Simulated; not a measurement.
# Structures of Be3Te: which is lowest?

Plane-wave DFT with scalar-relativistic PAW potentials, cutoff 420 eV, Γ-centred meshes chosen by cell and gap, Gaussian smearing with energies taken to zero width. Every cell was relaxed (cell and atoms) in a run of its own, within the symmetry of its start. Functional: PBE.

Relaxed structures (starts from databases or built by putting these elements on another compound's sites):
A. R-3c, 8 atoms in the computed cell, a = 5.758 Å, c = 12.160 Å; sites (symmetry × multiplicity) Be .2 × 18, Te -3. × 6; start: built
B. P6_3/mmc, 8 atoms in the computed cell, a = 4.482 Å, c = 7.162 Å; sites (symmetry × multiplicity) Be -6m2 × 2 + 3m. × 4, Te -6m2 × 2; start: built

**Question.** Rank them by energy. Could pressure change the order?

**Answer.**
| structure | group | E − E(lowest) (meV/atom) | V (Å³/atom) | gap on mesh (eV) |
| --- | --- | --- | --- | --- |
| A | R-3c | 0.0 | 14.55 | 0.00 |
| B | P6_3/mmc | 439 | 15.58 | 0.00 |

A is lowest, 439 meV/atom under B. The lowest is also the densest of these, so pressure wouldn't bring one of the others in at first order. Other structures may lie lower than all of these, and vibrations aren't counted.

Spin-orbit coupling is left out, which matters for the bands of heavy elements.

Cost: of two timed runs behind this (PBE cell relaxation; inputs of 8 atoms), the shorter took 2 min of wall time and the longer 2.6 min, on one thread of Arm Neoverse V2. Launch command: `dft run input.yaml --threads 1 --pin off --max-ram 2560MiB --backend cpu --events-out ev --progress --plain --runs-dir out`. The hosts were shared, so the times are rough. The program was a development build.
